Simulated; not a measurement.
## ¹⁷O NMR of the central transition in CsMgPO4

Cell: a diffraction structure from the COD, its atoms then relaxed with PBE in this cell.

Space group Pnma (No. 62); a = 8.9327, b = 5.5277, c = 9.6487 Å.

| site | Wyckoff | site symmetry | x | y | z |
| --- | --- | --- | --- | --- | --- |
| Cs | 4c | .m. | 0.5010 | 0.2500 | 0.7010 |
| Mg | 4c | .m. | 0.3249 | 0.2500 | 0.0804 |
| P | 4c | .m. | 0.2114 | 0.2500 | 0.4202 |
| O13 | 4c | .m. | 0.2678 | 0.2500 | 0.2697 |
| O17 | 8d | 1 | 0.2734 | 0.0225 | 0.4950 |
| O25 | 4c | .m. | 0.0389 | 0.2500 | 0.4241 |

One atom of each set is listed.

Level of theory: DFT, r2SCAN, plane waves and PAW, scalar-relativistic, 500 eV cutoff, Γ-centred 3×4×3 k-points, Fermi–Dirac smearing 0.02 eV.

¹⁷O has I = 5/2 and Q = -25.58 mb (Pyykkö 2018); at 28.2 T its Larmor frequency is ν₀ = 162.8 MHz. Only the quadrupole interaction is simulated: positions count from each site's isotropic chemical shift, and J coupling is left out, as are shift anisotropy and dipolar coupling, which fast spinning averages.

**Question.** Simulate the second-order pattern (fast magic-angle spinning, Gaussian broadening 0.04 kHz) of site O17 (1 P at 1.55 Å, 1 Mg at 1.93 Å, angle 132°; also 2 Cs at 3.11–3.15 Å).

**Answer.** The calculation gives C_Q = -5.32 MHz and η = 0.10, so ν_Q = 0.798 MHz and the centre of gravity lies at -6.43 ppm (-1.05 kHz).

(offset (kHz), height): (-2.725, 0), (-2.642, 1), (-2.559, 6), (-2.477, 6), (-2.394, 6), (-2.311, 7), (-2.229, 7), (-2.146, 7), (-2.063, 7), (-1.981, 7), (-1.898, 7), (-1.815, 8), (-1.733, 16), (-1.650, 63), (-1.567, 92), (-1.485, 63), (-1.402, 52), (-1.319, 48), (-1.237, 45), (-1.154, 44), (-1.071, 44), (-0.989, 44), (-0.906, 45), (-0.823, 47), (-0.740, 50), (-0.658, 56), (-0.575, 66), (-0.492, 95), (-0.410, 100), (-0.327, 57), (-0.244, 1), (-0.162, 0)

At O17 V_zz points along the shorter of its two bonds, to P (within 3°).

The largest force is 0.6 eV/Å, so the atoms aren't at the calculated equilibrium and relaxing them would move these values.

The run behind this (28 atoms in its input) took 99 s of wall time on one thread of Intel Xeon Platinum 8488C (Sapphire Rapids). The command was `dft run input.yaml --threads 1 --pin off --max-ram 3072MiB --backend cpu --events-out ev --progress --plain --runs-dir out`. The host was shared with other jobs. The program was a development build.
